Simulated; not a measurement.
These are results of DFT PBE, scalar-relativistic, plane waves, PAW, not measurements. All cells share a 420 eV cutoff and Γ-centred k meshes spaced at most about 0.3 Å⁻¹ (about 0.25 or finer for metals, 2π included). Spin is collinear in cells that carry moments; the others ran without spin or lost their moments.

Temperature and zero-point effects are left out.

Two forms of FeSb were relaxed alike.

A. (no moments)

```cif
data_structure
_symmetry_space_group_name_H-M 'P6_3/mmc'
_symmetry_Int_Tables_number 194
_cell_length_a 3.9824
_cell_length_b 3.9824
_cell_length_c 4.9922
_cell_angle_alpha 90.000
_cell_angle_beta 90.000
_cell_angle_gamma 120.000
_cell_volume 68.57
loop_
_atom_site_label
_atom_site_type_symbol
_atom_site_symmetry_multiplicity
_atom_site_Wyckoff_symbol
_atom_site_fract_x
_atom_site_fract_y
_atom_site_fract_z
_atom_site_occupancy
Fe1 Fe 2 a 0.00000 0.00000 0.00000 1
Sb1 Sb 2 c 0.33333 0.66667 0.25000 1
```

B. (parallel moments up to 1.4 μB)

```cif
data_structure
_symmetry_space_group_name_H-M 'P6_3/mmc'
_symmetry_Int_Tables_number 194
_cell_length_a 4.0261
_cell_length_b 4.0261
_cell_length_c 5.0042
_cell_angle_alpha 90.000
_cell_angle_beta 90.000
_cell_angle_gamma 120.000
_cell_volume 70.25
loop_
_atom_site_label
_atom_site_type_symbol
_atom_site_symmetry_multiplicity
_atom_site_Wyckoff_symbol
_atom_site_fract_x
_atom_site_fract_y
_atom_site_fract_z
_atom_site_occupancy
Sb1 Sb 2 c 0.33333 0.66667 0.25000 1
Fe1 Fe 2 a 0.00000 0.00000 0.00000 1
```

**Question.** Which magnetic state is lower, and by how much?

**Answer.** B is lower, by 73 meV/atom. The two are one arrangement of atoms in two magnetic states, so this is the energy between those states, with the strain that each brings. A has the nickel arsenide type, space group P6_3/mmc (No. 194), 17.1 Å³/atom and no gap on its mesh; B has the nickel arsenide type, space group P6_3/mmc (No. 194), 17.6 Å³/atom and no gap. Even the lower one lies +0.03 eV/atom against the reference forms of the elements (uncorrected), so neither is stable at this level. Origin: A, invented; B, reached from a cell as deposited in COD, among other starts. The lowest form computed is the arrangement of A with opposed moments near 1.7 μB (Cmcm), 93 meV/atom below it.

Spin–orbit coupling, which can matter for Sb, is left out. The magnetic state reached may not be the lowest.
